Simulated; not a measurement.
Method: DFT PBE, scalar-relativistic, plane waves, PAW. All cells share a 420 eV cutoff and Γ-centred k meshes spaced at most about 0.3 Å⁻¹ (about 0.25 or finer for metals, 2π included). Spin is collinear in cells that carry moments; the others ran without spin or lost their moments.

Temperature and zero-point effects are left out.

Two relaxed structures of ZrWS3:

A. (parallel moments up to 1.1 μB)

```
CELL_PARAMETERS angstrom
4.65226 0.00000 0.00000
0.00000 4.65226 0.00000
0.00000 0.00000 4.65226
ATOMIC_POSITIONS crystal
Zr 0.00000 0.00000 0.00000
W 0.50000 0.50000 0.50000
S 0.00000 0.50000 0.50000
S 0.50000 0.50000 0.00000
S 0.50000 0.00000 0.50000
```

B. (no moments)

```
CELL_PARAMETERS angstrom
2.35158 -5.45977 0.00000
2.35158 5.45977 0.00000
0.00000 0.00000 4.75294
ATOMIC_POSITIONS crystal
Zr 0.00000 0.00000 0.50000
W 0.50000 0.50000 0.00000
S 0.28764 0.71236 0.00000
S 0.71236 0.28764 0.00000
S 0.00000 0.00000 0.00000
```

Task: Which would you expect to be lower, and how large is the difference?

Result: A is lower, by 249 meV/atom. A has the cubic perovskite type, space group Pm-3m (No. 221), 20.1 Å³/atom and no gap on its mesh; B has space group Cmmm (No. 65), 24.4 Å³/atom and no gap. Counting S atoms around W and Zr (those within 1.25 times the shortest such distance or 1.15 times the sum of covalent radii), A has Zr 12, W 6 and B has Zr 2, W 4. Their magnetic states differ too, which can make part of the margin. The denser one is the lower, and pressure would at first widen the difference. Even the lower one lies +0.03 eV/atom against the reference forms of the elements (uncorrected), so neither is stable at this level. In A, Zr has 12 S at 3.29 Å; around W lie 6 S at 2.33 Å; S has 2 W at 2.33 Å, 4 Zr at 3.29 Å and 8 S at 3.29 Å. In B, Zr is surrounded by 2 S at 2.38 Å and 4 W at 3.34 Å; around W lie 4 S at 2.32–2.35 Å and 4 Zr at 3.34 Å; S on a site of symmetry m2m is surrounded by 1 W at 2.32 Å and 2 S at 2.49 Å; 1 more site not described. Both come from invented guesses. The lowest form computed isn't among them: it has space group P-6m2 (No. 187), 20.4 Å³/atom and lies 0.79 eV/atom below the best shown.

Spin–orbit coupling, which can matter for W, is left out. The magnetic state reached may not be the lowest. Cells relaxed within their symmetry can be saddle points. Some candidate types were left out of the draw beforehand, so a known form may be missing.
